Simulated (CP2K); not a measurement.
# NbW (Fm-3m) in CP2K: reference runs, part 2 of 2

CP2K 2026.2. The steps go on from the part before.

## 3. Single point, PBE (atoms moved at random, drawn with an rms of 0.05 Å)

File nbw_scf.inp:

```
&GLOBAL
  PROJECT nbw_scf
  RUN_TYPE ENERGY_FORCE
  PRINT_LEVEL LOW
&END GLOBAL
&FORCE_EVAL
  METHOD QS
  STRESS_TENSOR ANALYTICAL
  &DFT
    BASIS_SET_FILE_NAME BASIS_MOLOPT_UZH
    POTENTIAL_FILE_NAME POTENTIAL_UZH
    &MGRID
      CUTOFF 450
      REL_CUTOFF 60
      NGRIDS 4
    &END MGRID
    &QS
      METHOD GPW
      EPS_DEFAULT 1.0E-10
    &END QS
    &KPOINTS
      SCHEME MONKHORST-PACK 9 9 9
      GAMMA_CENTERED T
      SYMMETRY T
      SYMMETRY_BACKEND SPGLIB
    &END KPOINTS
    &SCF
      SCF_GUESS ATOMIC
      EPS_SCF 1.0E-6
      MAX_SCF 100
      ADDED_MOS 16
      CHOLESKY OFF
      EPS_EIGVAL 1.0E-7
      &DIAGONALIZATION ON
        ALGORITHM STANDARD
      &END DIAGONALIZATION
      &MIXING ON
        METHOD BROYDEN_MIXING
        ALPHA 0.4
        BETA 1.5
        NBUFFER 8
      &END MIXING
      &SMEAR ON
        METHOD FERMI_DIRAC
        ELECTRONIC_TEMPERATURE [K] 580.226
      &END SMEAR
    &END SCF
    &XC
      &XC_FUNCTIONAL
        &GGA_X_PBE
        &END GGA_X_PBE
        &GGA_C_PBE
        &END GGA_C_PBE
      &END XC_FUNCTIONAL
    &END XC
    &PRINT
      &KPOINTS ON
      &END KPOINTS
      &MULLIKEN ON
      &END MULLIKEN
      &MO ON
        ENERGIES T
        OCCUPATION_NUMBERS T
        &EACH
          QS_SCF 0
        &END EACH
        ADD_LAST NUMERIC
      &END MO
      &LOWDIN ON
      &END LOWDIN
      &HIRSHFELD ON
        SHAPE_FUNCTION DENSITY
      &END HIRSHFELD
    &END PRINT
  &END DFT
  &SUBSYS
    &CELL
      ABC 3.7891589662 3.7891589662 3.7891589662
      ALPHA_BETA_GAMMA 59.9999999996 60.0000000001 59.9999999999
      PERIODIC XYZ
    &END CELL
    &COORD
      Nb  -0.0285532074 -0.0167258459 0.0033413422
      W   3.7916598111 2.1905968665 1.5419087508
    &END COORD
    &KIND Nb
      BASIS_SET TZVP-MOLOPT-PBE-GTH-q13
      POTENTIAL GTH-PBE-q13
    &END KIND
    &KIND W
      BASIS_SET TZVP-MOLOPT-PBE-GTH-q14
      POTENTIAL GTH-PBE-q14
    &END KIND
    &PRINT
      &ATOMIC_COORDINATES ON
      &END ATOMIC_COORDINATES
      &CELL ON
      &END CELL
    &END PRINT
  &END SUBSYS
  &PRINT
    &FORCES ON
    &END FORCES
    &STRESS_TENSOR ON
    &END STRESS_TENSOR
  &END PRINT
&END FORCE_EVAL
```

Potentials or basis: POTENTIAL_UZH Nb GTH-PBE-q13, W GTH-PBE-q14; TZVP-MOLOPT-PBE-GTH basis.

Command:

```
OMP_NUM_THREADS=1 cp2k.psmp -i nbw_scf.inp -o nbw_scf.out
```

nbw_scf.out:

```text

 CP2K| version string:                                       CP2K version 2026.2
 CP2K| Input file name                                               nbw_scf.inp

 GLOBAL| Force Environment number                                              1
 GLOBAL| Basis set file name                                    BASIS_MOLOPT_UZH
 GLOBAL| Potential file name                                       POTENTIAL_UZH
 GLOBAL| MM Potential file name                                     MM_POTENTIAL
 GLOBAL| Coordinate file name                                      __STD_INPUT__
 GLOBAL| Method name                                                        CP2K
 GLOBAL| Project name                                                    nbw_scf
 GLOBAL| Run type                                                   ENERGY_FORCE
 GLOBAL| FFT library                                                       FFTW3
[... 6 lines left out ...]
 GLOBAL| Total number of message passing processes                             1
 GLOBAL| Number of threads for this process                                    1
 GLOBAL| CPU model name                                            AMD EPYC 9R45

 CELL| Volume [angstrom^3]:                                            38.469229
 CELL| Vector a [angstrom]:       3.789     0.000     0.000   |a| =     3.789159
 CELL| Vector b [angstrom]:       1.895     3.282     0.000   |b| =     3.789159
 CELL| Vector c [angstrom]:       1.895     1.094     3.094   |c| =     3.789159
 CELL| Angle (b,c), alpha [degree]:                                    60.000000
 CELL| Angle (a,c), beta  [degree]:                                    60.000000
 CELL| Angle (a,b), gamma [degree]:                                    60.000000
 CELL| Numerically orthorhombic:                                              NO
 CELL| Periodicity                                                           XYZ

 CELL_REF| Volume [angstrom^3]:                                        38.469229
 CELL_REF| Vector a [angstrom     3.789     0.000     0.000   |a| =     3.789159
 CELL_REF| Vector b [angstrom     1.895     3.282     0.000   |b| =     3.789159
 CELL_REF| Vector c [angstrom     1.895     1.094     3.094   |c| =     3.789159
 CELL_REF| Angle (b,c), alpha [degree]:                                60.000000
 CELL_REF| Angle (a,c), beta  [degree]:                                60.000000
[... 13 lines left out ...]

  Total number of            - Atomic kinds:                                   2
                             - Atoms:                                          2
                             - Shell sets:                                     2
                             - Shells:                                        22
                             - Primitive Cartesian functions:                 12
[... 141 lines left out ...]
 MO|      1              -2.226262             -60.579669               2.000000
 MO|      2              -1.528481             -41.592083               2.000000
 MO|      3              -0.926187             -25.202820               2.000000
 MO|      4              -0.925421             -25.181993               2.000000
 MO|      5              -0.925412             -25.181739               2.000000
 MO|      6              -0.656116             -17.853834               2.000000
[... 490 lines left out ...]
 MO|     29               1.247409              33.943735               0.000000
 MO|     30               1.268863              34.527519               0.000000
 MO| Sum:                                                              25.999820
 MO| E(Fermi):            0.473262 a.u.         12.878117 eV

 [... the levels of further k-points ...]

 !-----------------------------------------------------------------------------!
                     Mulliken Population Analysis

 #  Atom  Element  Kind  Atomic population                           Net charge
       1     Nb       1         12.841873                              0.158127
       2     W        2         14.158127                             -0.158127
 # Total charge                             27.000000                 -0.000000

 !-----------------------------------------------------------------------------!

 !-----------------------------------------------------------------------------!
                           Hirshfeld Charges

  #Atom  Element  Kind  Ref Charge     Population                    Net charge
      1       Nb     1      13.000         12.859                         0.141
      2       W      2      14.000         14.141                        -0.141

  Total Charge                                                            0.000
 !-----------------------------------------------------------------------------!

 LOWDIN POPULATION ANALYSIS

 #  Atom  Element  Kind  Atomic population                           Net charge
       1     Nb       1         13.335133                             -0.335133
       2     W        2         13.664867                              0.335133
 # Total charge                             27.000000                 -0.000000

 ENERGY| Total FORCE_EVAL ( QS ) energy [hartree]           -124.686131430318724

 FORCES| Atomic forces [hartree/bohr]
 FORCES|   Atom     x               y               z               |f|
 FORCES|      1  8.83633652E-03  5.59182868E-03 -2.37182543E-03   1.07226371E-02
 FORCES|      2 -8.83589883E-03 -5.59173956E-03  2.37198053E-03   1.07222643E-02
 FORCES| Sum     4.37691337E-07  8.91198347E-08  1.55103816E-07
 FORCES| Total atomic force                                       4.72835325E-07

 STRESS| Analytical stress tensor [bar]
 STRESS|                        x                   y                   z
 STRESS|      x        3.26964307689E+03   5.12195218369E+02  -9.40319400996E+02
 STRESS|      y        5.12195218369E+02   2.69670505196E+03  -4.92041847477E+02
 STRESS|      z       -9.40319400996E+02  -4.92041847477E+02   3.20351722261E+03
 STRESS| 1/3 Trace                                             3.05662178382E+03
 STRESS| Determinant                                           2.47037662451E+10

 STRESS| Eigenvectors and eigenvalues of the analytical stress tensor [bar]
 STRESS|                        1                   2                   3
 STRESS| Eigenvalues   2.29565609939E+03   2.41114345953E+03   4.46306579254E+03
 STRESS|      x           0.698115342599     -0.258489588262      0.667696114402
 STRESS|      y          -0.013308777201      0.927709583147      0.373065417570
 STRESS|      z           0.715861610143      0.269328910624     -0.644208113132
```

What came out:

```
Free energy            : -3392.8822 eV
Pressure               : 0.3 GPa
Largest force          : 0.551 eV/Å
Band gap on the k mesh : none (metal or under the smearing width)
Mulliken charges       : Nb +0.16; W -0.16 e
Hirshfeld charges      : Nb +0.14; W -0.14 e
```

Forces on the atoms (eV/Å):
```
Nb   0.454  0.288 -0.122
W   -0.454 -0.288  0.122
```

Stress tensor (GPa, compression positive):
```
 0.33  0.05 -0.09
 0.05  0.27 -0.05
-0.09 -0.05  0.32
```

Levels at points of the mesh, in eV from the Fermi level:
| k point | band 9 | band 10 | band 11 | band 12 | band 13 | band 14 | band 15 | band 16 | band 17 | band 18 |
| --- | --- | --- | --- | --- | --- | --- | --- | --- | --- | --- |
| (0.00, 0.00, 0.00) | -6.92 | -3.47 | -3.47 | -3.07 | -3.07 | -3.07 | 5.00 | 5.01 | 5.02 | 7.65 |

Caveat: Mulliken charges move with the basis; the basis of atomic orbitals isn't converged, which shifts pressures, moduli and gaps. The run has no spin-orbit coupling, so splittings on W are missing.
